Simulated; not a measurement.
AgBiSe₂, ordered on the rocksalt lattice (R-3m) with 4 atoms a cell, relaxed with r2SCAN, was run under altered settings. All numbers are computed, without spin polarisation but where a row says otherwise.

```xyz
4
Lattice="2.0867 1.2048 6.5942 -2.0867 1.2048 6.5942 0.0000 -2.4095 6.5942" Properties=species:S:1:pos:R:3 pbc="T T T"
Ag    2.0867    1.2048    6.5942
Bi    0.0000    0.0000    9.8913
Se    0.0000    0.0000    5.0209
Se    0.0000    0.0000   14.7617
```

The base run's other keys:
```yaml
kpoints:
  mp_grid: { grid: [4, 4, 4] }
hamiltonian:
  xc: hse06
scf:
  occupations: { method: fixed }
  n_extra_bands: 5
```

It takes 20 iterations with 1919 plane waves at 420 eV and 13 k points, and leaves a mean stress of -0.23 GPa. The gap over this mesh is 0.795 eV. It ran on 4 threads of Arm Neoverse V1, on a shared host.

Outcomes, with energy and stress as changes against the base:
```
                                               setting    outcome  ΔF (meV/atom)  Δ mean stress (GPa)  gap on the mesh (eV)  iterations  wall time
             PBE hybrid, exx coeff -0.2, omega 0.5 1/Å    refused              –                    –                     –           –     0.01 s
             PBE hybrid, exx coeff 0.75, omega 0.1 1/Å  converged              –                 -2.7                 3.078          31       41 s
hamiltonian.pseudopotentials: nc (cutoff then 1170 eV)    cut off              –                    –                     –          15    2.7 min
```
A dash marks a value that wasn't obtained or can't be compared. «Cut off» means the job's short time limit, which needn't be the setting's fault. Stress is positive in compression. The base took 34 s.

- PBE hybrid, exx coeff -0.2, omega 0.5 1/Å. The input is refused before any iteration. Error: invalid value for `hamiltonian.xc.exx.coeff`: must be finite and in (0, 1]; got -0.2
- PBE hybrid, exx coeff 0.75, omega 0.1 1/Å. That is 75 % exact exchange, screened with ω = 0.1 1/Å, against HSE06's 25 % screened at 0.208 1/Å. The mean stress moves by -2.7 GPa and the gap on the mesh by +2.283 eV (to 3.078). Totals of different functionals aren't comparable. The program warns that on this mesh the truncation of the exchange isn't bounded, so part of the change can be an error of the mesh.
- hamiltonian.pseudopotentials: nc. The run had no result when its short time limit came, after 15 iterations (the base needs 20).

Spin-orbit coupling is left out; in compounds of Pb, Bi, Tl or Hg it can lower a gap by up to about 1 eV, split its edges or invert the bands.

The program warns that its thresholds are loose for a hybrid's stress.
